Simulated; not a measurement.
The calculation used DFT PBE, scalar-relativistic, plane waves, PAW. Settings: cutoff 420 eV, Γ-centred meshes spaced at most about 0.3 Å⁻¹, and about 0.25 Å⁻¹ or finer for metals (2π included), Gaussian smearing. No spin polarisation.

Temperature and zero-point effects are left out.

Question: Which of these relaxed structures of ScB2Sb3 is the lowest in energy?
1.

```
Sc B Sb
1.0
     3.37264   -4.98379    0.00000
     3.37264    4.98379    0.00000
     0.00000    0.00000    3.47028
Sc B Sb
1 2 3
Direct
  0.50000 0.50000 0.00000
  0.25344 0.74655 0.00000
  0.74655 0.25344 0.00000
  0.00000 0.00000 0.00000
  0.50000 0.00000 0.50000
  0.00000 0.50000 0.50000
```

2.

```
Sc B Sb
1.0
     3.13878    1.81217    4.65596
    -3.13878    1.81217    4.65596
     0.00000   -3.62435    4.65596
Sc B Sb
1 2 3
Cartesian
  0.0000 0.0000 0.0000
  0.0000 0.0000 4.0855
  0.0000 0.0000 9.8824
  -1.5694 0.9061 2.3280
  0.0000 -1.8122 2.3280
  1.5694 0.9061 2.3280
```

3.

```
Sc B Sb
1.0
    -2.41147    3.06325    5.83826
     2.41147   -3.06325    5.83826
     2.41147    3.06325   -5.83826
Sc B Sb
1 2 3
Direct
  0.00000 0.50000 0.50000
  0.32325 0.32325 0.00000
  0.67675 0.67675 0.00000
  0.85432 0.85432 0.00000
  0.14568 0.14568 0.00000
  0.50000 0.50000 0.00000
```

4.

```
Sc B Sb
1.0
     6.42456    0.00000    0.00000
    -3.21228    5.56384    0.00000
     0.00000    0.00000    3.35575
Sc B Sb
1 2 3
Direct
  0.00000 0.00000 0.00000
  0.33333 0.66667 0.00000
  0.66667 0.33333 0.00000
  0.50000 0.00000 0.50000
  0.50000 0.50000 0.50000
  0.00000 0.50000 0.50000
```

Answer: 1. The next of these, cell 4, lies 224 meV/atom higher. Forms: cell 1 Cmmm; cell 4 P6/mmm; cell 3 Immm; cell 2 R-3m. All come from invented guesses. Shaken at random and relaxed again, cell 1 falls into a cell with space group Pm (No. 6), 158 meV/atom lower and the lowest form computed, so it is a saddle point or a shallow minimum. Even the lowest of the cells shown lies +0.55 eV/atom against the elements.

These runs have no spin–orbit coupling, which can matter for Sb. Cells without such a test can be saddle points. Some candidate types were left out of the draw beforehand, so a known form may be missing.
